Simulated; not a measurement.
A trial cell of Al2BSb3, before relaxation:

```
CELL_PARAMETERS angstrom
3.92522 0.00000 0.00000
-1.96261 3.39934 0.00000
0.00000 0.00000 19.37232
ATOMIC_POSITIONS crystal
Al 0.66667 0.33333 0.50013
Al 0.66667 0.33333 0.83346
Al 0.33333 0.66667 0.00013
Al 0.33333 0.66667 0.33346
B 0.66667 0.33333 0.16679
B 0.33333 0.66667 0.66679
Sb 0.66667 0.33333 0.29157
Sb 0.66667 0.33333 0.62491
Sb 0.66667 0.33333 0.95824
Sb 0.33333 0.66667 0.12491
Sb 0.33333 0.66667 0.45824
Sb 0.33333 0.66667 0.79157
```

Theory: DFT PBE, scalar-relativistic, plane waves, PAW. Cutoff 420 eV, Gaussian smearing, Γ-centred meshes. Cell and atoms relax first on a coarse mesh and then on a finer one. In between, the cell is made exact in the group found at 0.06 Å. In metals the finer mesh still leaves noise of several meV/atom or more. The steps can't lower the symmetry of their start. No spin polarisation.

A guess keeps its type if space group and coordination stay and the shape of the cell changes little (axis ratios within about 15 %, angles within 6°); the volume may change.

Task: Will the relaxed cell still be of the starting type?

Result: It keeps its type. The symmetry stays P6_3mc (No. 186). The volume per atom grows by 21.4 %, from 21.5 to 26.2 Å³. The shortest distance goes from 2.41 Å (Al–Sb and B–Sb) to 2.32 Å (B–Sb). The ratio c/a of the conventional cell changes by a factor of 1.02. Counting neighbours within 15 % of an atom's shortest distance, the start has Al 4, B 4, Sb 4 and the end Al 4, B 4, Sb 4.

The last run used a 12×12×2 mesh (in the run's order of axes) for its 12-atom cell and Gaussian smearing of 0.10 eV. These runs have no spin–orbit coupling, which can matter for Sb. Symmetry constrained the relaxation, so the result can be a saddle point. Another cell of Al2BSb3 relaxed alike, in Cmc2_1, lies 102 meV/atom lower, so this cell isn't the stable form at this level.

Wall times with 12 atoms in the input, where recorded: PBE single point, 8.9 s; PBE cell relaxation (4 runs), 70 s to 7.1 min each. They ran on one thread of Intel Xeon Platinum 8259CL (Skylake/Cascade Lake). Launch command: `dft run input.yaml --threads 1 --pin off --max-ram 2560MiB --backend cpu --events-out ev --progress --plain --runs-dir out`. The times give a sense of scale, and aren't a controlled comparison. The hosts were shared, so the times are rough. The program was a development build.
